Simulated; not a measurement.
All numbers below come from DFT PBE, scalar-relativistic, plane waves, PAW. Cutoff 420 eV, Γ-centred meshes of about 0.25 Å⁻¹ or finer for metals and 0.3 Å⁻¹ for insulators (2π included), Gaussian smearing. No spin polarisation.

These are static total energies at zero pressure.

Two forms of Cd2O were relaxed alike.

A.

```xyz
3
Lattice="1.6994 0.9812 5.4961 -1.6994 0.9812 5.4961 0.0000 -1.9623 5.4961" Properties=species:S:1:pos:R:3 pbc="T T T"
Cd    0.0000    0.0000    1.3552
Cd    0.0000    0.0000   15.1333
O     0.0000    0.0000    8.2442
```

B.

```xyz
3
Lattice="3.3604 0.0000 0.0000 -1.6802 2.9102 0.0000 0.0000 0.0000 5.1504" Properties=species:S:1:pos:R:3 pbc="T T T"
Cd    0.0000    1.9401    3.7300
Cd    1.6802    0.9701    1.4204
O     0.0000    0.0000    0.0000
```

Task: Which would you expect to be lower, and how large is the difference?

Result: B is lower, by 36 meV/atom. A has space group R-3m (No. 166), 18.3 Å³/atom and no gap on its mesh; B has the anti-cadmium iodide type, space group P-3m1 (No. 164), 16.8 Å³/atom and no gap. The denser one is the lower, and pressure would at first widen the difference. In A, Cd is surrounded by 3 O at 2.41 Å and 1 Cd at 2.71 Å; O has 6 Cd at 2.41 Å. In B, Cd has 3 O at 2.40 Å and 3 Cd at 3.02 Å; O is surrounded by 6 Cd at 2.40 Å. Both come from trial cells of a structure search, whose lowest cell (P-3m1, 16.9 Å³/atom) lies 22 meV/atom below the lower of the two.

Trial moments fell under 0.15 μB along the way in R-3m and P-3m1; another start might hold them. With atoms moved at random, B came back. A had no clear such test and can be a saddle point. Some candidate types were left out of the draw beforehand, so a known form may be missing.

Wall times, where recorded: PBE single point (4 runs, 3 atoms), 5 to 7.1 s each; PBE cell relaxation (3 runs, 3 to 6 atoms), 32 s to 2 min each. They ran on one thread of Intel Xeon Platinum 8488C (Sapphire Rapids). Launch command: `dft run input.yaml --threads 1 --pin off --max-ram 2560MiB --backend cpu --events-out ev --progress --plain --runs-dir out`. Each time covers all that its run computed. The hosts were shared, and the program was a development build.
